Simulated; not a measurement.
# A series in volume per atom on Te

Periodic Kohn-Sham DFT of a crystal at fixed atoms; pressure and stress are positive in compression; the energy is the free energy less that of spherical unpolarised free atoms; site moments are those in the method's own spheres, positive along +z. The results are calculated, by an electronic-structure code.

Cell of the first row (space group Pm-3m, No. 221):
```
CELL_PARAMETERS angstrom
3.13530 0.00000 0.00000
0.00000 3.13530 0.00000
0.00000 0.00000 3.13530
ATOMIC_POSITIONS crystal
Te 0.00000 0.00000 0.00000
```

Settings of every row: method all-electron LAPW; functional PBE; relativity scalar; k mesh 11x11x11; filling fermi-dirac; smearing width 0.03 eV; basis error target 0.5 meV/atom; nucleus gaussian.

Atom start moment: 0 on all atoms.

Limits: no spin-orbit coupling on heavy atoms; the cell comes from a prototype or a list of computed structures and needn't be the stable phase.

```
row  volume per atom (Å³)  pressure (GPa)  energy less free atoms (eV/atom)
  1                 30.82           3.627                           -3.0685
  2                32.114               ?                                 ?
  3                32.769           0.033                           -3.0895
  4                33.425          -0.925                           -3.0877
  5                34.736          -2.539                           -3.0733
```

Question: what pressure and energy less free atoms should row 2 give?

Worked fit of pressure. Take u = (V_r/V)^(2/3) − 1 with V_r = 33.097 Å³ an atom, which is twice the finite (Eulerian) strain; such expansions in the strain, on which the Birch-Murnaghan equation of state is built, carry the rest volume and the bulk modulus. The shown rows have u = 0.04867, 0.00666, -0.00655, -0.03171. Least squares give pressure = −0.4602 + 72.812 × u + 229.31 × u² GPa; a straight line predicts inner rows, each left out in turn, worse (root mean square 0.23 against 0.0044 GPa). The rows lie off it by 0.000, -0.002, 0.002, -0.001. The pressure vanishes at u = 0.0062, or V = 32.79 Å³ an atom, and there the bulk modulus at fixed shape and fractions is B = −V dP/dV = (2/3)(1 + u) dP/du = 50.7 GPa. The withheld row has u = 0.0203, so the fit gives −0.4602 + 72.812 × (0.0203) + 229.31 × (0.0203)² = 1.112 GPa.

The calculation gave 1.107 GPa. The fit lies 0.005 GPa (0.081 % of the column's range) above it; its largest miss of a shown row is 0.002 GPa.

Worked fit of energy less free atoms. Take u = (V_r/V)^(2/3) − 1 with V_r = 33.097 Å³ an atom, which is twice the finite (Eulerian) strain; such expansions in the strain, on which the Birch-Murnaghan equation of state is built, carry the rest volume and the bulk modulus. The shown rows have u = 0.04867, 0.00666, -0.00655, -0.03171. Least squares give energy less free atoms = −3.08909 − 0.1348 × u + 11.462 × u² eV/atom; a straight line predicts inner rows, each left out in turn, worse (root mean square 0.012 against 3.8e-05 eV/atom). All shown rows lie on it to the printed digit. Its lowest point lies at u = 0.0059, or V = 32.81 Å³ an atom, and the curvature there gives the bulk modulus at fixed shape and fractions, B = (4/9)(1 + u)² E″(u)/V = 50.3 GPa. The withheld row has u = 0.0203, so the fit gives −3.08909 − 0.1348 × (0.0203) + 11.462 × (0.0203)² = -3.0871 eV/atom.

The calculation gave -3.0873 eV/atom. The fit lies 0.0002 eV/atom (0.95 % of the column's range) above it; its largest miss of a shown row is 0.0000 eV/atom.

Time and hardware: 5 timed runs behind this needed 3.6 to 9.2 s of wall time each (median 4.2 s), on one thread of Arm Neoverse V2. Launch command: `dft run input.yaml --threads 1 --pin off --max-ram 2048MiB --backend cpu --events-out ev --progress --plain --runs-dir out`. The hosts were shared with other jobs. The program was a development build.
